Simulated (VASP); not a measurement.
# AlNi in VASP: work function with PBEsol

Aim: the work function of AlNi with PBEsol.

Program: VASP 6.6.1. These are calculated values, not measurements. Logs are shortened: lines on timing, memory, paths and dates and some standing lists are left out, and cuts for length are marked.

## Step 1: The slab as given

The cell holds a slab with vacuum, 16 atoms: a = 4.004 Å, b = 5.663 Å, c = 30.548 Å, α = 90.00°, β = 90.00°, γ = 90.00°.

The cell was built by a generator and needn't be a form met in nature.

## Step 2: Work function, PBEsol

Contents of INCAR:

```
ALGO     = Normal         # electronic algorithm
DIPOL    = 0.5 0.5 0.500
EDIFF    = 1E-6           # SCF threshold, eV
ENCUT    = 520            # plane-wave cutoff, eV
GGA      = PS             # functional
IDIPOL   = 3            
ISIF     = 2              # what is computed and relaxed
ISMEAR   = 1              # smearing method
LASPH    = True           # aspherical terms in the spheres
LCHARG   = True           # write CHGCAR
LDIPOL   = True         
LELF     = True           # ELF
LREAL    = False          # projectors in reciprocal space
LVACPOTAV= True         
LVHAR    = True         
LWAVE    = False          # write WAVECAR
NELM     = 100            # most SCF steps
PREC     = Accurate       # precision mode
SIGMA    = 0.1            # smearing width, eV
```

Contents of KPOINTS:

```
k-points
0
Gamma
  8 6 1
```

Contents of POSCAR:

```
AlNi                                    
1.0
    4.0044022200      0.0000000000      0.0000000000
    0.0000000000      5.6630800000      0.0000000000
    0.0000000000      0.0000000000     30.5484412800
  Ni              Al            
     8     8
Direct
     0.0000000000000000    0.7500000000000000    0.4034192129479981
     0.0000000000000000    0.2500000000000000    0.4034192129479981
     0.5000000000000000    0.7500000000000000    0.4676179232253686
     0.5000000000000000    0.2500000000000000    0.4676179232253686
     1.0000000000000000    0.7500000000000000    0.5323788067746309
     1.0000000000000000    0.2500000000000000    0.5323788067746309
     0.5000000000000000    0.7500000000000000    0.5965807870520018
     0.5000000000000000    0.2500000000000000    0.5965807870520018
     0.5000000000000000    0.5000000000000000    0.3971172536682252
     0.5000000000000000    0.0000000000000000    0.3971172536682252
     0.0000000000000000    0.5000000000000000    0.4663475737853211
     0.0000000000000000    0.0000000000000000    0.4663475737853211
     0.5000000000000000    0.5000000000000000    0.5336491562146782
     0.5000000000000000    0.0000000000000000    0.5336491562146782
     0.0000000000000000    0.5000000000000000    0.6028827463317746
     0.0000000000000000    0.0000000000000000    0.6028827463317746
```

Potentials or basis: VASP PAW PBE potentials, release 64 (Ni, Al).

Run with:

```
$ cat potpaw_PBE.64/Ni/POTCAR potpaw_PBE.64/Al/POTCAR > POTCAR
$ mpirun -np 1 vasp_std > vasp.out
```

OUTCAR:

```text
EDIFF = 1E-6
   ENCUT = 520
   GGA = PS
   ISIF = 2
   ISMEAR = 1
   LASPH = True
   LREAL = False
   NELM = 100
   PREC = Accurate

 ion  position               nearest neighbor table
   1  0.000  0.750  0.403-  11 2.39  12 2.39   9 2.46  10 2.46   9 2.46  10 2.46   3 2.80   3 2.80
                             2 2.83   2 2.83
   2  0.000  0.250  0.403-  11 2.39  12 2.39   9 2.46  10 2.46   9 2.46  10 2.46   4 2.80   4 2.80
                             1 2.83   1 2.83
   3  0.500  0.750  0.468-  11 2.45  12 2.45  11 2.45  12 2.45  13 2.46  14 2.46   9 2.58  10 2.58
                             1 2.80   1 2.80   5 2.81   5 2.81   4 2.83   4 2.83
   4  0.500  0.250  0.468-  11 2.45  12 2.45  11 2.45  12 2.45  13 2.46  14 2.46   9 2.58  10 2.58
                             2 2.80   2 2.80   6 2.81   6 2.81   3 2.83   3 2.83
   5  0.000  0.750  0.532-  13 2.45  14 2.45  13 2.45  14 2.45  11 2.46  12 2.46  15 2.58  16 2.58
                             7 2.80   7 2.80   3 2.81   3 2.81   6 2.83   6 2.83
   6  0.000  0.250  0.532-  13 2.45  14 2.45  13 2.45  14 2.45  11 2.46  12 2.46  15 2.58  16 2.58
                             8 2.80   8 2.80   4 2.81   4 2.81   5 2.83   5 2.83
   7  0.500  0.750  0.597-  13 2.39  14 2.39  15 2.46  16 2.46  15 2.46  16 2.46   5 2.80   5 2.80
                             8 2.83   8 2.83
   8  0.500  0.250  0.597-  13 2.39  14 2.39  15 2.46  16 2.46  15 2.46  16 2.46   6 2.80   6 2.80
                             7 2.83   7 2.83
   9  0.500  0.500  0.397-   1 2.46   2 2.46   1 2.46   2 2.46   3 2.58   4 2.58  10 2.83  10 2.83
[... 23 lines left out ...]
 A1 = (   4.0044022200,   0.0000000000,   0.0000000000)
 A2 = (   0.0000000000,   5.6630800000,   0.0000000000)
 A3 = (   0.0000000000,   0.0000000000,  30.5484412800)

Analysis of symmetry for initial positions (statically):
=====================================================================
 Subroutine PRICEL returns following result:

  LATTYP: Found a simple orthorhombic cell.
 ALAT       =     2.8315400000
 B/A-ratio  =     1.4142135446
 C/A-ratio  =    10.7886313737

  Lattice vectors:

 A1 = (   0.0000000000,  -2.8315400000,   0.0000000000)
 A2 = (   4.0044022200,   0.0000000000,   0.0000000000)
 A3 = (   0.0000000000,   0.0000000000,  30.5484412800)

   2 primitive cells build up your supercell.

 Routine SETGRP: Setting up the symmetry group for a
 simple orthorhombic supercell.

 Subroutine GETGRP returns: Found  8 space group operations
 (whereof  4 operations were pure point group operations)
 out of a pool of  8 trial point group operations.

The static configuration has the point symmetry C_2v.
 The point group associated with its full space group is D_2h.

Analysis of symmetry for dynamics (positions and initial velocities):
=====================================================================
 Subroutine PRICEL returns following result:

[... 147 lines left out ...]
     AMIX     =   0.40;   BMIX     =  1.00
     AMIX_MAG =   1.60;   BMIX_MAG =  1.00
  volume/ion in A,a.u.               =      43.30       292.18
  Fermi-wavevector in a.u.,A,eV,Ry     =   0.870081  1.644214 10.300157  0.757040
  Thomas-Fermi vector in A             =   1.988995
   LORBIT       =      0    0 simple, 1 ext, 2 COOP (PROOUT), +10 PAW based schemes
   GGA     = PS    functional components
   LHFCALC =     F    Hartree Fock is set to
   AEXX    =    0.0000 exact exchange contribution
   IVDW    =     0    specifies the selected vdW correction
   LEPSILON=     F    determine dielectric tensor
   LRPA    =     F    only Hartree local field effects (RPA)
 non-spin polarized calculation
 Methfessel and Paxton  Order N= 1 SIGMA  =   0.10
  energy-cutoff  :      520.00
  volume of cell :      692.75
 maximum number of plane-waves:     18707
 NGX is ok and might be reduce to    30
   NGX = 15   NGY = 21   NGZ =113

 number of electron     103.9999885 magnetization

 dipolmoment           0.000000      0.000000      0.001367 electrons x Angstroem

 Free energy of the ion-electron system (eV)
  ---------------------------------------------------
  ext. energy  EPLUGINS =         0.00000000
  ---------------------------------------------------
  free energy    TOTEN  =       -87.62495805 eV

  energy without entropy =      -87.61896473  energy(sigma->0) =      -87.62296028

 E-fermi :  -0.7466     XC(G=0):  -3.9641

 val. band max:       -0.7501364794   @ k =   0.3750   0.3333   0.0000
 cond. band min:      -0.7384064051   @ k =   0.2500   0.3333   0.0000
 fundamental gap:      0.0117300743
 Fermi energy:        -0.7466056660

 k-point     1 :       0.0000    0.0000    0.0000
  band No.  band energies     occupation
      1     -11.5408      2.00000
      2     -10.0871      2.00000
      3      -8.1688      2.00000
      4      -7.2715      2.00000
      5      -7.1841      2.00000
      6      -6.4386      2.00000
[... 1289 lines left out ...]
     61       2.9865      0.00000
     62       2.9866      0.00000

------------------------ aborting loop because EDIFF is reached ----------------------------------------

 vacuum level on the upper side and lower side of the slab       (xc-potential included)        -0.100        -0.108

  FORCE on cell =-STRESS in cart. coord.  units (eV):
  Direction    XX          YY          ZZ          XY          YZ          ZX
  --------------------------------------------------------------------------------------
  -------------------------------------------------------------------------------------
  Total       -3.8776934     -5.6609524     -0.0004546      0.0000000      0.0000000      0.0000000
  in kB       -8.9681860    -13.0924414     -0.0010513      0.0000000      0.0000000      0.0000000
  external PRESSURE =      -7.3538929 kB  Pullay stress =       0.0000000 kB

 VOLUME and BASIS-vectors are now :
 -----------------------------------------------------------------------------
  energy-cutoff  :      520.00
  volume of cell :      692.75
      direct lattice vectors                 reciprocal lattice vectors
     4.004402220  0.000000000  0.000000000     0.249725164  0.000000000  0.000000000
     0.000000000  5.663080000  0.000000000     0.000000000  0.176582354  0.000000000
     0.000000000  0.000000000 30.548441280     0.000000000  0.000000000  0.032734894

 POSITION                                       TOTAL-FORCE (eV/Angst)
 -----------------------------------------------------------------------------------
      0.00000      4.24731     12.32383         0.000000     -0.000000     -0.000663
      0.00000      1.41577     12.32383         0.000000     -0.000000     -0.000663
      2.00220      4.24731     14.28500        -0.000000     -0.000000     -0.008023
      2.00220      1.41577     14.28500        -0.000000     -0.000000     -0.008023
      0.00000      4.24731     16.26334         0.000000      0.000000      0.008023
      0.00000      1.41577     16.26334         0.000000      0.000000      0.008023
[... 8 lines left out ...]
      0.00000      2.83154     18.41713         0.000000      0.000000     -0.008218
      0.00000      0.00000     18.41713         0.000000      0.000000     -0.008218
 -----------------------------------------------------------------------------------
    total drift:                                0.000000      0.000000      0.136952

  FREE ENERGIE OF THE ION-ELECTRON SYSTEM (eV)
  ---------------------------------------------------
  free  energy   TOTEN  =       -87.6249580544 eV

  energy  without entropy=      -87.6189647301  energy(sigma->0) =      -87.62296028

 vacuum level on the upper side and lower side of the slab         4.070         4.059
```

stdout:

```text
POSCAR found type information on POSCAR NiAl
 POSCAR found :  2 types and      16 ions
 scaLAPACK will be used
 -----------------------------------------------------------------------------
|                                                                             |
|                                                                             |
|     You enforced a specific xc type in the INCAR file but a different       |
|     I HOPE YOU KNOW WHAT YOU ARE DOING!                                     |
|                                                                             |
 -----------------------------------------------------------------------------

 LDA part: xc-table for (Slater+PW92), standard interpolation
 POSCAR, INCAR and KPOINTS ok, starting setup
 FFT: planning ... GRIDC
 FFT: planning ... GRID_SOFT
 FFT: planning ... GRID
 WAVECAR not read
 entering main loop
```

Run time: 22 min. Hardware: 1 thread of Intel Xeon 6975P-C (Granite Rapids), shared host; peak memory 1 GiB.

Results:

```
Free energy                     : -87.6250 eV
Largest force                   : 0.016 eV/Å
Band gap on the k mesh          : none (metal or under the smearing width)
Work function of the upper face : 4.82 eV
Work function of the lower face : 4.81 eV
```

Forces on the atoms (eV/Å):
```
Ni   0.000  0.000 -0.001
Ni   0.000  0.000 -0.001
Ni   0.000  0.000 -0.008
Ni   0.000  0.000 -0.008
Ni   0.000  0.000  0.008
Ni   0.000  0.000  0.008
Ni   0.000  0.000  0.001
Ni   0.000  0.000  0.001
Al   0.000  0.000  0.008
Al   0.000  0.000  0.008
Al   0.000  0.000 -0.016
Al   0.000  0.000 -0.016
Al   0.000  0.000  0.016
Al   0.000  0.000  0.016
Al   0.000  0.000 -0.008
Al   0.000  0.000 -0.008
```

Caveat: the PAW data sets were made with another functional, which shifts forces and pressure a little. Spin polarisation is off, so any magnetic state and its effect on volume and gap are missing.
